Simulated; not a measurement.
Computed with an electronic-structure code, DFT PBE, scalar-relativistic, plane waves, PAW. Settings: cutoff 420 eV, Γ-centred meshes spaced at most about 0.3 Å⁻¹, and about 0.25 Å⁻¹ or finer for metals (2π included), Gaussian smearing. No spin polarisation.

All energies are static (0 K, no zero-point motion).

Compare these two cells of Y5F, each relaxed at this level.

1.

```
Y F
1.0
     3.66069    0.00000    0.00000
    -1.83035    3.17025    0.00000
     0.00000    0.00000   29.44987
Y F
10 2
Cartesian
  1.8303 1.0568 21.8701
  0.0000 0.0000 19.0348
  0.0000 0.0000 24.7193
  0.0000 2.1135 13.2755
  1.8303 1.0568 16.1743
  1.8303 1.0568 27.5870
  0.0000 2.1135 1.8629
  0.0000 0.0000 4.7305
  0.0000 2.1135 7.5798
  0.0000 0.0000 10.4151
  1.8303 1.0568 0.7263
  0.0000 2.1135 28.7236
```

2.

```
Y F
1.0
    -4.02741    4.02741    2.53105
     4.02741   -4.02741    2.53105
     4.02741    4.02741   -2.53105
Y F
5 1
Direct
  0.00000 0.00000 0.00000
  0.59910 0.19906 0.79816
  0.19906 0.40090 0.59996
  0.40090 0.80094 0.20184
  0.80094 0.59910 0.40004
  0.50000 0.50000 0.00000
```

Question: Which is lower in energy, and by how much?

Answer: Cell 1 is lower, by 65 meV/atom. Cell 1 has space group P-3m1 (No. 164), 28.5 Å³/atom and no gap on its mesh; cell 2 has space group I4/m (No. 87), 27.4 Å³/atom and no gap. Counting Y atoms around F (those within 1.25 times the shortest such distance or 1.15 times the sum of covalent radii, 1.27 where that leaves under three), cell 1 has F 4 and cell 2 has F 6. The lower one is the more open, so pressure narrows the difference. In cell 1, Y on its first site has 12 Y at 3.54–3.66 Å; Y on its second site has 12 Y at 3.54–3.66 Å; F has 3 Y at 2.40 Å, 3 F at 2.56 Å and 1 Y at 2.59 Å; 3 more sites not described. In cell 2, Y on a site of symmetry 4/m is surrounded by 2 F at 2.53 Å and 12 Y at 3.59–3.61 Å; Y on a site of symmetry m is surrounded by 1 F at 2.55 Å and 12 Y at 3.58–3.61 Å; F is surrounded by 6 Y at 2.53–2.55 Å. Both come from invented guesses. The lowest form computed isn't among them: it has space group P-1 (No. 2), 28.5 Å³/atom and lies 10 meV/atom below the best shown.

Cells relaxed within their symmetry can be saddle points. Some types were kept out of the candidates beforehand, so the set may lack a known form.
